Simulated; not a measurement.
## Surface calculation: fcc Rh (110), 2 layers

The slab is cut from the fcc crystal, the stable phase, as relaxed on PAW files (13.73 Å³/atom), with 16 Å of vacuum and a dipole correction:

```yaml
crystal:
  lattice:
    - [2.68750, 0.00000, 0.00000]
    - [0.00000, 3.80071, 0.00000]
    - [0.00000, 0.00000, 17.34380]
  atoms:
    - { symbol: Rh, position: [0.25000, 0.25000, 0.46126] }
    - { symbol: Rh, position: [0.75000, 0.75000, 0.53874] }
```

Computed with an electronic-structure code; functional r²SCAN, scalar-relativistic. Settings: a Γ-centred 12×9×1 k mesh, Fermi–Dirac smearing of 0.08 eV, no spin polarisation. Methods: LAPW: all electrons, basis error target 1 meV/atom; PAW: frozen-core files, cutoff 500 eV.

The bulk energy comes from a cell in the slab's orientation on a 12×9×12 mesh. The surface energy is (E(slab) − N·E(bulk))/2A at zero smearing, the mean of both faces; thin slabs carry quantum-size effects.

The PAW files were made under PBE. The cell is 1×1, so reconstructions are forbidden, and in slabs of four or five layers the relaxations can be far larger than at a real surface.

Task: As cut, the LAPW slab lies 3.407 eV above 2 atoms of bulk. What surface energy is that?

Result: Over two faces of 10.21 Å² it is 166.8 meV/Å², and times 16.02 J/m² per eV/Å² that gives γ = 2.672 J/m².

```tsv
method	γ as cut (J/m²)	γ relaxed (J/m²)	Φ as cut (eV)	Φ relaxed (eV)
LAPW	2.672	2.147	?	?
```

Task: Fill in "Φ relaxed (eV)" for the row "LAPW".

Result: 5.09.

Task: What belongs in the row "LAPW", column "Φ as cut (eV)"?

Result: 4.81.

Task: How do the spacings between the planes relax?

Result: From the bottom face up: d12 -31.4 % of 1.344 Å.

Task: A field of 0.3 V/Å is applied along the normal, atoms held. What follows?

Result: LAPW finds an induced dipole of 0.0655 e·Å a cell (PAW 0.0655), that is 3.87 Å for 4πα over the area, against 0.92 Å between the outer atoms.

Task: What changes if relativity is switched off, at the same positions?

Result: LAPW then gives: no gap, work function 5.07 eV.

Cost: 9 timed runs behind this (inputs of 2 atoms) needed 9.5 s to 3.4 min of wall time each (median 83 s), on one thread of Intel Xeon Platinum 8375C (Ice Lake). Launch command: `dft run input.yaml --threads 1 --pin off --max-ram 3584MiB --backend cpu --events-out ev --progress --plain --runs-dir out`. The hosts were shared, so the times are rough. The program was a development build.
